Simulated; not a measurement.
Theory: DFT PBE, scalar-relativistic, plane waves, PAW. Settings: cutoff 420 eV, Γ-centred meshes spaced at most about 0.3 Å⁻¹, and about 0.25 Å⁻¹ or finer for metals (2π included), Gaussian smearing. No spin polarisation.

These are static total energies at zero pressure.

Two relaxed structures of Hf₂Sc₃N:

A.

Space group Cmmm (No. 65). a = 4.641 Å, b = 11.823 Å, c = 5.420 Å, α = 90.00°, β = 90.00°, γ = 90.00°
| atom | site | symmetry | x | y | z |
| --- | --- | --- | --- | --- | --- |
| Hf | 4f | ..2/m | 0.2500 | 0.7500 | 0.5000 |
| Sc | 4i | m2m | 0.5000 | 0.8772 | 0.0000 |
| Sc | 2c | mmm | 0.5000 | 0.0000 | 0.5000 |
| N | 2a | mmm | 0.0000 | 0.0000 | 0.0000 |

B.

Space group P6/mmm (No. 191). a = 5.110 Å, b = 5.110 Å, c = 8.953 Å, α = 90.00°, β = 90.00°, γ = 120.00°
| atom | site | symmetry | x | y | z |
| --- | --- | --- | --- | --- | --- |
| Hf | 2e | 6mm | 0.0000 | 0.0000 | 0.7887 |
| Sc | 2d | -6m2 | 0.3333 | 0.6667 | 0.5000 |
| Sc | 1b | 6/mmm | 0.0000 | 0.0000 | 0.5000 |
| N | 1a | 6/mmm | 0.0000 | 0.0000 | 0.0000 |

Question: Which is lower in energy, and by how much?

Answer: B is lower, by 0.34 eV/atom. A has space group Cmmm (No. 65), 24.8 Å³/atom and no gap on its mesh; B has space group P6/mmm (No. 191), 33.7 Å³/atom and no gap. Counting Hf or Sc atoms around N (for each partner element, those within 1.25 times its shortest distance or 1.15 times the sum of covalent radii, where it is the nearest in units of that sum or under 1.3), A has N 4 and B has N 2. The lower one is the more open, so pressure narrows the difference. Even the lower one lies +0.94 eV/atom against the reference forms of the elements (uncorrected), so neither is stable at this level. In A, around Hf lie 2 Hf at 2.32 Å and 6 Sc at 3.18–3.31 Å; around Sc on a site of symmetry m2m lie 2 N at 2.74 Å, 3 Sc at 2.90–3.07 Å and 4 Hf at 3.31 Å; N is surrounded by 4 Sc at 2.74 Å and 4 Sc at 3.57 Å; 1 more site not described. In B, Hf is surrounded by 1 N at 1.89 Å, 1 Sc at 2.58 Å and 1 Hf at 3.78 Å; Sc on a site of symmetry -6m2 has 6 Sc at 2.95 Å; N has 2 Hf at 1.89 Å; 1 more site not described. Both come from invented guesses. The lowest form computed isn't among them: it has space group P4mm (No. 99), 26.9 Å³/atom and lies 0.48 eV/atom below the best shown.

These runs have no spin–orbit coupling, which can matter for Hf. Cells relaxed within their symmetry can be saddle points. Some types were kept out of the candidates beforehand, so the set may lack a known form.
